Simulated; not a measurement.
All numbers below come from an electronic-structure code, DFT PBE, scalar-relativistic, plane waves, PAW. Settings: cutoff 420 eV, Γ-centred meshes spaced at most about 0.3 Å⁻¹, and about 0.25 Å⁻¹ or finer for metals (2π included), Gaussian smearing. No spin polarisation in the final relaxations.

All energies are static (0 K, no zero-point motion).

Two forms of Sc₂Al were relaxed alike.

A. Space group P-3m1 (No. 164), trigonal, a = 3.234 Å, c = 14.642 Å. Around Sc on its first site lie 3 Al at 2.98 Å and 9 Sc at 3.23–3.25 Å; Sc on its second site is surrounded by 12 Sc at 3.21–3.25 Å; around Al lie 3 Al at 2.80 Å, 3 Sc at 2.98 Å and 6 Al at 3.23 Å.

B. Space group P-3m1 (No. 164), trigonal, a = 4.789 Å, c = 3.230 Å. Sc has 3 Al at 2.92 Å, 8 Sc at 3.08–3.34 Å and 3 Al at 3.59 Å; around Al lie 6 Sc at 2.92 Å, 2 Al at 3.23 Å and 6 Sc at 3.59 Å.

Task: Which would you expect to be lower, and how large is the difference?

Result: B is lower, by 138 meV/atom. A has Sc and Al ordered on hcp sites, space group P-3m1 (No. 164), 22.1 Å³/atom and no gap on its mesh; B has Sc and Al ordered on bcc sites, space group P-3m1 (No. 164), 21.4 Å³/atom and no gap. Counting all near atoms (those within 1.25 times the shortest distance at each site; a plus sign parts nearer from farther groups), A has Sc 12, Al 12 and B has Sc 14, Al 6+2+6. The denser one is the lower, and pressure would at first widen the difference. Both come from invented guesses. A third cell relaxed alike, in I4/mmm, lies 87 meV/atom below the lower of the two.

A magnetic state wasn't ruled out in cells without spin, among them P-3m1 at 22.1 Å³/atom. Cells relaxed within their symmetry can be saddle points.

Timing: 3 of the runs behind this (PBE cell relaxation; inputs of 3 to 6 atoms) needed 16 to 60 s of wall time each, on one thread of AMD EPYC 9R45 (Zen 5). Launch command: `dft run input.yaml --threads 1 --pin off --max-ram 2560MiB --backend cpu --events-out ev --progress --plain --runs-dir out`. The hosts were shared, and the program was a development build.
